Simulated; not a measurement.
**Polymorphs of HoGe4Bi**

Level of theory: DFT PBE, scalar-relativistic, plane waves, PAW, and for the lanthanide a 4f-in-core norm-conserving potential. Settings: cutoff 690 eV, Γ-centred meshes spaced at most about 0.3 Å⁻¹, and about 0.25 Å⁻¹ or finer for metals (2π included), Gaussian smearing. No spin polarisation.

Formation energies are uncorrected and refer to the elements' standard structures at the same level.

All energies are static (0 K, no zero-point motion). The comparison covers the computed candidates alone. Spin–orbit coupling, which can matter for Bi, is left out.

Invented guesses were relaxed alike, and ends that match in structure were merged. ΔE counts from the first row. Coordination counts Ge atoms around Bi and Ho (those within 1.25 times the shortest such distance or 1.15 times the sum of covalent radii, 1.27 where that leaves under three; the shortest distance is added where it exceeds 1.18 times the sum of covalent radii). The ends were matched against large subsets of the Crystallography Open Database and the Materials Project, so a missing match doesn't prove that a structure is unreported.

```csv
#,reached from,type and space group,atoms,Å³/atom,coordination,ΔE (meV/atom),gap on mesh (eV),in databases
1,CaCeC4 type (Cmmm),Cmmm (No. 65),6,22.1,"Ho 10, Bi 10",0,0.00,no match
2,random cell,F-43m (No. 216),6,21.7,"Ho 12, Bi 12 from 3.3 Å",14,0.00,no match
3,ZrTaB4 type (P6/mmm),P6/mmm (No. 191),6,22.2,"Ho 12, Bi 12 from 3.3 Å",51,0.00,no match
```

The lowest: Space group Cmmm (No. 65), orthorhombic, a = 4.968 Å, b = 10.375 Å, c = 5.142 Å. Around Ho lie 10 Ge at 3.08–3.25 Å and 4 Bi at 3.58 Å; Ge on its first site is surrounded by 4 Ge at 2.67–2.82 Å, 3 Ho at 3.08–3.25 Å and 2 Bi at 3.32 Å; Ge on its second site has 4 Ge at 2.82 Å, 3 Bi at 3.14–3.27 Å and 2 Ho at 3.21 Å; Bi is surrounded by 10 Ge at 3.14–3.32 Å and 4 Ho at 3.58 Å. Its energy over the elements is −0.09 eV/atom. A negative formation energy is needed for stability but isn't enough: competing phases decide. An observed structure of this formula, if there is one, may be missing.

```cif
data_structure
_symmetry_space_group_name_H-M 'Cmmm'
_symmetry_Int_Tables_number 65
_cell_length_a 4.9682
_cell_length_b 10.3752
_cell_length_c 5.1422
_cell_angle_alpha 90.000
_cell_angle_beta 90.000
_cell_angle_gamma 90.000
_cell_volume 265.06
loop_
_atom_site_label
_atom_site_type_symbol
_atom_site_symmetry_multiplicity
_atom_site_Wyckoff_symbol
_atom_site_fract_x
_atom_site_fract_y
_atom_site_fract_z
_atom_site_occupancy
Ho1 Ho 2 a 0.00000 0.00000 0.00000 1
Ge1 Ge 4 i 0.50000 0.79733 0.00000 1
Ge2 Ge 4 j 0.00000 0.81469 0.50000 1
Bi1 Bi 2 c 0.50000 0.00000 0.50000 1
```

The second: Space group F-43m (No. 216), cubic, a = 8.049 Å. Ho is surrounded by 12 Ge at 3.34 Å and 4 Bi at 3.49 Å; around Ge lie 6 Ge at 2.84–2.85 Å, 3 Bi at 3.34 Å and 3 Ho at 3.34 Å; around Bi lie 12 Ge at 3.34 Å and 4 Ho at 3.49 Å. Counting Ge atoms around Bi and Ho, the first has Ho 10, Bi 10 and the second has Ho 12, Bi 12 from 3.3 Å. Cells relaxed within their symmetry can be saddle points. Some types were kept out of the candidates beforehand, so the set may lack a known form.

The lanthanide is trivalent by construction, without f bands, f moments or other valences. The reference runs of the other elements, and any phases without the lanthanide, used 420 eV, which shifts energies against them by under 10 meV/atom. The lanthanide's reference is the lowest of its hcp, dhcp and fcc cells.
